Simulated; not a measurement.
# Step by step: P2W, relaxation of cell and atoms

Computed with DFT, PBE, PAW with the program's default frozen-core files, scalar-relativistic.

Command: `dft run input.yaml --threads 1 --pin off --max-ram 3072MiB --backend cpu --events-out ev --progress --plain --runs-dir out` The run took about 30 s on 1 thread of a shared machine.

```yaml
crystal:
  lattice:
    - [3.5157370119, 0.0, 0.0]
    - [-1.7578685059, 3.0447175653, 0.0]
    - [0.0, 0.0, 5.625179219]
  atoms:
    - { symbol: W, position: [0.0, 0.0, 0.0] }
    - { symbol: P, position: [0.3333333333, 0.6666666667, 0.25] }
    - { symbol: P, position: [0.6666666667, 0.3333333333, 0.75] }
kpoints:
  mp_grid: { grid: [12, 12, 7] }
scf:
  occupations: { method: fermi_dirac, width: 0.03 }
hamiltonian:
  xc: pbe
  pseudopotentials: { kind: paw }
output:
  forces: true
  stress: true
relax:
  f_tol: 0.005
  max_steps: 80
  cell: {}
```

No spin–orbit coupling, which matters for the heavy atoms here.

The cell is built from the CdI2 type as a first guess.

The cutoff is 420 eV; energies and pressures of the walk include the program's estimate of the Pulay term.

Each frame lists the cell vectors (Å), then Cartesian positions (Å) and forces (eV/Å). Free energies count from the first step, -11895.6016 eV.

The walk took 8 evaluations in all; steps that aren't listed are left out.

Step 1: E = 0.0 meV, P = -6.98 GPa

```
cell 3.5157 0.0000 0.0000 -1.7579 3.0447 0.0000 0.0000 0.0000 5.6252
W     0.0000    0.0000    0.0000     0.000   0.000   0.000
P     0.0000    2.0298    1.4063     0.000   0.000   0.901
P     1.7579    1.0149    4.2189     0.000   0.000  -0.901
```

Step 2:

```
cell 3.3443 0.0000 0.0000 -1.6722 2.8963 0.0000 0.0000 0.0000 5.6155
W     0.0000    0.0000    0.0000
P     0.0000    1.9309    1.5491
P     1.6722    0.9654    4.0664
```

Step 3: E = -980.4 meV, P = -3.11 GPa

```
cell 3.1730 0.0000 0.0000 -1.5865 2.7479 0.0000 0.0000 0.0000 5.4706
W     0.0000    0.0000    0.0000     0.000   0.000   0.000
P     0.0000    1.8319    1.6509     0.000   0.000   0.250
P     1.5865    0.9160    3.8197     0.000   0.000  -0.250
```

Step 4: E = -1058.7 meV, P = 0.89 GPa

```
cell 3.1415 0.0000 0.0000 -1.5708 2.7206 0.0000 0.0000 0.0000 5.2032
W     0.0000    0.0000    0.0000     0.000   0.000   0.000
P     0.0000    1.8138    1.6668     0.000   0.000   0.089
P     1.5708    0.9069    3.5364     0.000   0.000  -0.089
```

Step 5: E = -1060.7 meV, P = -0.12 GPa

```
cell 3.1361 0.0000 0.0000 -1.5680 2.7159 0.0000 0.0000 0.0000 5.2497
W     0.0000    0.0000    0.0000     0.000   0.000   0.000
P     0.0000    1.8106    1.6780     0.000   0.000   0.031
P     1.5680    0.9053    3.5717     0.000   0.000  -0.031
```

Task: Give the energy and forces of step 2.

Result: E = -606.8 meV, P = -8.07 GPa
```
W     0.0000    0.0000    0.0000     0.000   0.000   0.000
P     0.0000    1.9309    1.5491     0.000   0.000   0.491
P     1.6722    0.9654    4.0664     0.000   0.000  -0.491
```

Task: How does the relaxation end?

Result: It converges, with a = 3.136 Å, b = 3.136 Å, c = 5.236 Å, α = 90.00°, β = 90.00°, γ = 120.00° (conventional cell, space group P-3m1). The last solve (on a basis chosen afresh for the final cell, so its energy is not quite comparable) gives E = -1059.4 meV, P = -0.02 GPa:
```
cell 3.1356 0.0000 0.0000 -1.5678 2.7155 0.0000 0.0000 0.0000 5.2363
W     0.0000    0.0000    0.0000     0.000   0.000   0.000
P     0.0000    1.8103    1.6794     0.000   0.000   0.001
P     1.5678    0.9052    3.5569     0.000   0.000  -0.001
```
